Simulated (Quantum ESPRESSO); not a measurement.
## NbW under changes of volume

One of the cells (19.235 Å³/atom); the others are scaled copies at fixed shape and fractional positions:

```
Nb W
1.0
     0.00000    2.67934    2.67934
     2.67934    0.00000    2.67934
     2.67934    2.67934    0.00000
Nb W
1 1
Direct
  0.00000 0.00000 0.00000
  0.50000 0.50000 0.50000
```

The cell was built by a generator and needn't be a form met in nature.

| Property | Result |
| --- | --- |
| Program | Quantum ESPRESSO 7.5 |
| Functional | PBE |
| Potentials or basis | SSSP 1.3 efficiency PBE |
| Cutoff | 748 eV |
| Density cutoff | 5987 eV |
| k mesh | 9 × 9 × 9 |
| Occupations | fermi-dirac, width 0.05 eV |
| Spin | no spin polarisation |

```tsv
volume (Å³/atom)	energy over the lowest point (meV/atom)	pressure (GPa)
18.081	41.69	12.0
18.465	17.98	7.6
18.850	4.42	3.6
19.235	0.00	0.0
19.619	3.82	-3.3
20.004	?	?
20.389	33.01	-8.9
```

Task: What does the run at 20.004 Å³/atom give?

Result: Energy over the lowest point 15.07 meV/atom; pressure -6.2 GPa.

Worked out: A Birch-Murnaghan fit of order 3 (a polynomial in V^(-2/3)) to the other rows has its minimum at 19.24 Å³/atom with B0 = V·E''(V) = 171 GPa and B' = 4.3. It gives 15.07 meV/atom at 20.004 Å³/atom, against the run's 15.07, and -dE/dV = -6.1 GPa, against -6.2.

Energies are extrapolated to zero smearing.

Run times: 7 timed runs behind this (PBE single point; inputs of 2 atoms) needed 33 to 34 s of wall time each (median 34 s), on one thread of Arm Neoverse V2. Launch command: `OMP_NUM_THREADS=1 pw.x -in pw.in > pw.out`. The hosts were shared, so the times are rough.
